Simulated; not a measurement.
Runs of the program on Te2Os. The structure is cubic, space group Fm-3m (No. 225). Conventional cell: a = 6.711 Å, b = 6.711 Å, c = 6.711 Å, α = 90.00°, β = 90.00°, γ = 90.00°. Around Os (site symmetry m-3m) lie 8 Te at 2.91 Å. Te (site symmetry -43m) is surrounded by 4 Os at 2.91 Å. The cell comes from a database or a generator and needn't be the stable form of this composition.

```tsv
task	level	cell	cutoff (eV)	points for each segment of the path	target pressure (GPa)	gap on the mesh (eV)	pressure (GPa)
band structure	BLYP	as given	420	14	-	none	(a)
relaxation of cell and atoms	LDA	relaxed to 30 GPa	420	-	30	none	30.0
relaxation of cell and atoms	LDA	relaxed to 20 GPa	420	-	20	none	20.0
band structure	LDA	as given	420	14	-	none	-13.5
band structure	PBEsol	as given	420	14	-	none	-11.8
band structure	RPBE	as given	420	14	-	none	-5.9
band structure	revPBE	as given	420	14	-	none	(b)
band structure	r2SCAN	as given	500	14	-	none	-9.1
```

Alike in all rows: potentials or basis built-in PAW; no spin polarisation; k mesh 7 × 7 × 7; smearing fermi-dirac 0.05 eV.

Estimate the missing entries.

(a) -1.0; (b) -6.4.

Caveats: the PAW data sets come from PBE, with cores solved anew for the run's functional, which leaves a small shift of forces and pressure; spin-orbit coupling is left out, which moves the levels of the heavy elements (some runs); the plane-wave basis is chosen anew once the cell has moved, so the energies of steps on either side of that aren't comparable (some runs).

A k mesh can miss the band edges, and the runs leave out spin-orbit coupling on Os, Te.

A gap of «none» marks a metal or a gap under the smearing width.

Runs at the PBE level aren't shown here.

Wall time of the runs with 3 atoms in the input: PBEsol band structure, 5 s; revPBE band structure, 5 s; LDA band structure, 5 s; RPBE band structure, 5.1 s; BLYP band structure, 7.7 s; LDA cell relaxation (2 runs), 8.9 to 9.2 s each; r2SCAN band structure, 9.6 s. They ran on 2 threads of Arm Neoverse V1. Launch command: `dft run input.yaml --threads 2 --pin off --max-ram 5632MiB --backend cpu --events-out ev --progress --plain --runs-dir out`. Each time covers all that its run computed. The hosts were shared, and the program was a development build.
